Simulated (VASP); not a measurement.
A run of VASP 6.6.1 is set up as follows.

INCAR

```
SYSTEM = Cr
ALGO     = Fast           ! electronic algorithm
EDIFF    = 1E-6           ! SCF threshold, eV
ENCUT    = 520            ! plane-wave cutoff, eV
GGA      = PS             ! functional
ISIF     = 2              ! what is computed and relaxed
ISMEAR   = 0              ! smearing method
LASPH    = .TRUE.         ! aspherical terms in the spheres
LCHARG   = .TRUE.         ! write CHGCAR
LELF     = .TRUE.         ! ELF
LREAL    = .FALSE.        ! projectors in reciprocal space
LVHAR    = .TRUE.       
LWAVE    = .FALSE.        ! write WAVECAR
NBANDS   = 32             ! bands
NELM     = 100            ! most SCF steps
PREC     = Accurate       ! precision mode
SIGMA    = 0.1            ! smearing width, eV
```

File KPOINTS:

```
k-points
0
G
  15 15 12
  0 0 0
```

File POSCAR:

```
Cr
1.0
    3.7751865348      0.0000000000      0.0000000000
   -1.8875932674      3.2694074432      0.0000000000
    0.0000000000      0.0000000000      4.3024677132
Cr
4
Direct
    0.0000000000      0.0000000000      0.2500000000
    0.0000000000      0.0000000000      0.7500000000
    0.3333333333      0.6666666667      0.7500000000
    0.6666666667      0.3333333333      0.2500000000
```

Potentials or basis: VASP PAW PBE potentials, release 64 (Cr_pv).

The run is started by

```console
$ cat potpaw_PBE.64/Cr_pv/POTCAR > POTCAR
$ mpirun -np 1 vasp_std > vasp.out
```

Estimate the pressure.

-1.1 GPa.

Predict the band gap on the k mesh.

none (metal or under the smearing width).

Stress tensor (GPa, compression positive):
```
-0.59  0.00  0.00
 0.00 -0.59  0.00
 0.00  0.00 -1.99
```

Caveat: the PAW data sets were made with another functional, which shifts forces and pressure a little; the run has no spin polarisation. Spin polarisation is off, so any magnetic state and its effect on volume and gap are missing.

Time and hardware: the PBEsol single point behind this (4 atoms in its input) took 2.7 min of wall time on one MPI rank of Intel Xeon 6975P-C (Granite Rapids). The host was shared, so the time is rough.
